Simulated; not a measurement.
ZnCdSe2 as one 4-atom ordering (P3m1) on the wurtzite lattice, relaxed with r2SCAN in a plane-wave code. The symmetry is P3m1 (No. 156, trigonal); conventional cell a = 4.154 Å, c = 6.882 Å, 25.72 Å³ an atom. Around Zn lie 4 Se at 2.45–2.51 Å; around Cd lie 4 Se at 2.61–2.65 Å; around Se lie 1 Zn at 2.45 Å and 3 Cd at 2.61 Å; around Se lie 3 Zn at 2.51 Å and 1 Cd at 2.65 Å.

The axes x, y and z are those of this cell:
```
Zn Cd Se
1.0
     4.15434    0.00000    0.00000
    -2.07717    3.59777    0.00000
     0.00000    0.00000    6.88218
Zn Cd Se
1 1 2
Direct
  0.33333 0.66667 0.99887
  0.66667 0.33333 0.50586
  0.33333 0.66667 0.35492
  0.66667 0.33333 0.89034
```

Unstrained: PBE gives a direct gap of 0.716 eV at Γ. r2SCAN gives a direct gap of 1.237 eV at Γ. The HSE06 gap is direct at Γ: 1.724 eV. Meshes: PBE 12×12×4, r2SCAN 12×12×4, HSE06 6×6×4. Strains are changes of length per length. After each strain the atoms were relaxed again with r2SCAN within the symmetry that the strain leaves, so tilts or polar shifts that break it weren't tested; points keep the names that they have in the unstrained zone. Values at 0 K without nuclear motion; spin polarisation is off, and the phase may be a hypothetical one.

Q: Apply uniaxial -4.54 % along x, other directions held. How far does the gap move, against the unstrained cell?

A: PBE: the gap goes from 0.716 to 0.646 eV (-0.070 eV). r2SCAN: the gap goes from 1.237 to 1.168 eV (-0.069 eV). The r2SCAN energy rises by 14.1 meV an atom.

The runs are scalar-relativistic, without spin-orbit coupling.

The meshes of the hybrids are coarse, so their gaps aren't converged to the digits shown.

Wall-clock times with 4 atoms in the input: PBE single point, 18 s on 4 threads; PBE relaxation, 41 s on 2 threads; PBE band structure, 42 s on 2 threads; r2SCAN single point (2 runs), 45 to 73 s each on 2 to 4 threads; r2SCAN relaxation, 90 s on 2 threads; HSE06 single point, 7.5 min on 2 threads. They ran on Arm Neoverse N1 (where recorded). The times give a sense of scale, and aren't a controlled comparison. Some hosts were shared, so the times are rough. The program was a development build.
